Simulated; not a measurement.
**Relaxing Ca3Br**

Computed with DFT PBE, scalar-relativistic, plane waves, PAW. Cutoff 420 eV, Γ-centred k mesh, Gaussian smearing, no spin polarisation in the final step.

Ca3Br was placed on the sites of a reported RuBr3 cell (P6_3/mcm, No. 193), with Br in place of Ru, Ca in place of Br, at a guessed volume.

```xyz
8
Lattice="6.7473 0.0000 0.0000 -3.3737 5.8433 0.0000 0.0000 0.0000 6.0955" Properties=species:S:1:pos:R:3 pbc="T T T"
Ca    1.0509    1.8202    1.5239
Ca   -1.0509    1.8202    4.5716
Ca    4.6455    0.0000    1.5239
Ca    2.3228    4.0231    4.5716
Ca   -2.3228    4.0231    1.5239
Ca    2.1018    0.0000    4.5716
Br    0.0000    0.0000    0.0000
Br    0.0000    0.0000    3.0477
```

Cell and atoms relax at zero pressure; the relaxation can't lower the symmetry of the start. After a coarse first stage the cell is made exact in the group found at 0.06 Å.

The zero of energy is the elements' standard structures at the same level; no fitted shifts are applied.

(1) Describe the relaxed structure.

(2) What are its volume, energy, density and gap?

## Answers

(1) It keeps P6_3/mcm (No. 193). Conventional cell: a = 7.110 Å, c = 6.837 Å. Ca has 2 Br at 3.07 Å; around Br lie 6 Ca at 3.07 Å and 2 Br at 3.42 Å.

```xyz
8
Lattice="7.1096 0.0000 0.0000 -3.5548 6.1571 0.0000 0.0000 0.0000 6.8374" Properties=species:S:1:pos:R:3 pbc="T T T"
Ca    1.2751    2.2086    1.7094
Ca   -1.2751    2.2086    5.1281
Ca    4.5593    0.0000    1.7094
Ca    2.2797    3.9485    5.1281
Ca   -2.2797    3.9485    1.7094
Ca    2.5502    0.0000    5.1281
Br    0.0000    0.0000    0.0000
Br    0.0000    0.0000    3.4187
```

(2) The volume per atom is 37.41 Å³. The density is 2.22 g/cm³ and the energy over the elements is -0.60 eV/atom. The gap on the 6×6×6 mesh is 0 eV (a metal).

The final run used a 6×6×6 mesh on its 8-atom cell and 0.10 eV smearing. For metals, differences of a few meV/atom aren't resolved. Symmetry constrained the relaxation, so the result can be a saddle point. The steps took roughly 70 core-seconds in all.

Cost: 3 runs of about 1.1 core-minutes in all, on Intel Xeon 6975P-C (Granite Rapids) (shared hosts).